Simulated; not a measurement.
Theory: DFT PBE, scalar-relativistic, plane waves, PAW. Cutoff 420 eV, Γ-centred meshes of about 0.25 Å⁻¹ or finer for metals and 0.3 Å⁻¹ for insulators (2π included), Gaussian smearing. No spin polarisation.

All energies are static (0 K, no zero-point motion).

Compare these two cells of GaP2, each relaxed at this level.

A.

```xyz
12
Lattice="6.0231 0.0000 0.0000 0.0000 6.0231 0.0000 0.0000 0.0000 6.0231" Properties=species:S:1:pos:R:3 pbc="T T T"
Ga    0.0000    0.0000    0.0000
Ga    3.0116    0.0000    3.0116
Ga    0.0000    3.0116    3.0116
Ga    3.0116    3.0116    0.0000
P     0.6096    3.6211    5.4135
P     5.4135    2.4020    0.6096
P     5.4135    0.6096    3.6211
P     0.6096    5.4135    2.4020
P     3.6211    5.4135    0.6096
P     2.4020    0.6096    5.4135
P     3.6211    3.6211    3.6211
P     2.4020    2.4020    2.4020
```

B.

```xyz
6
Lattice="4.9602 0.0000 0.0000 0.0000 6.1256 0.0000 0.0000 0.0000 3.6409" Properties=species:S:1:pos:R:3 pbc="T T T"
Ga    2.4801    0.0000    1.8205
Ga    0.0000    3.0628    0.0000
P     0.8223    0.6549    0.0000
P     4.1379    5.4707    0.0000
P     3.3024    2.4079    1.8205
P     1.6578    3.7177    1.8205
```

Problem. Which is lower in energy, and by how much?

Solution. B is lower, by 11 meV/atom. A has the pyrite type, space group Pa-3 (No. 205), 18.2 Å³/atom and no gap on its mesh; B has the marcasite type, space group Pnnm (No. 58), 18.4 Å³/atom and no gap. A and B both hold P–P pairs. In A, Ga is surrounded by 6 P at 2.55 Å; P has 1 P at 2.11 Å and 3 Ga at 2.55 Å. In B, Ga has 6 P at 2.54–2.55 Å; P is surrounded by 1 P at 2.10 Å and 3 Ga at 2.54–2.55 Å. Both come from trial cells of a structure search.

The k mesh leaves some 4 meV/atom of noise in the energy of each metallic cell. With atoms moved at random, A and B came back.

Wall times, where recorded: PBE cell relaxation (2 runs, 6 to 12 atoms), 43 to 48 s each on one thread; PBE phonon run, 2.5 min on 3 threads. They ran on Intel Xeon 6975P-C (Granite Rapids). Launch command of the longest: `dft run input.yaml --threads 3 --pin off --max-ram 7680MiB --backend cpu --events-out ev --progress --plain --runs-dir out`. The times give a sense of scale, and aren't a controlled comparison. The hosts were shared, so the times are rough. The program was a development build.
